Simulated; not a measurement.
## Structure relaxation of TaS₃

The calculation used an electronic-structure code, DFT PBE, scalar-relativistic, plane waves, PAW. Cutoff 420 eV, Γ-centred k mesh, Gaussian smearing, no spin polarisation in the final step.

TaS₃ was placed on the A15 structure type (Pm-3n, No. 223), with Ta in place of Si, S in place of Cr, at a guessed volume.

```
Ta S
1.0
     5.48955    0.00000    0.00000
     0.00000    5.48955    0.00000
     0.00000    0.00000    5.48955
Ta S
2 6
Direct
  0.00000 0.00000 0.00000
  0.50000 0.50000 0.50000
  0.00000 0.50000 0.25000
  0.00000 0.50000 0.75000
  0.25000 0.00000 0.50000
  0.75000 0.00000 0.50000
  0.50000 0.75000 0.00000
  0.50000 0.25000 0.00000
```

Cell and atoms relax at zero pressure; the relaxation can't lower the symmetry of the start. After a coarse first stage the cell is made exact in the group found at 0.06 Å.

The zero of energy is the elements' standard structures at the same level; no fitted shifts are applied.

Problem. Describe the relaxed structure.

Solution. It keeps Pm-3n (No. 223). The result has the A15 structure. Conventional cell: a = 4.952 Å. Around Ta lie 12 S at 2.77 Å; S is coordinated by 2 S at 2.48 Å, 4 Ta at 2.77 Å and 8 S at 3.03 Å.

```
Ta S
1.0
     4.95221    0.00000    0.00000
     0.00000    4.95221    0.00000
     0.00000    0.00000    4.95221
Ta S
2 6
Direct
  0.00000 0.00000 0.00000
  0.50000 0.50000 0.50000
  0.00000 0.50000 0.25000
  0.00000 0.50000 0.75000
  0.25000 0.00000 0.50000
  0.75000 0.00000 0.50000
  0.50000 0.75000 0.00000
  0.50000 0.25000 0.00000
```

Problem. What are its volume, energy, density and gap?

Solution. The volume per atom is 15.18 Å³, the density is 7.58 g/cm³ and the energy over the elements is -0.11 eV/atom. The gap on the 8×8×8 mesh is 0 eV (a metal).

The final run used a 8×8×8 mesh on its 8-atom cell and 0.10 eV smearing. For metals, differences of a few meV/atom aren't resolved. Spin–orbit coupling is left out. A structure relaxed within its symmetry needn't be a true minimum. The steps took of the order of 60 core-seconds in all.

Cost: 3 runs of about 0.95 core-minutes in all, on Arm Neoverse V2 (shared hosts).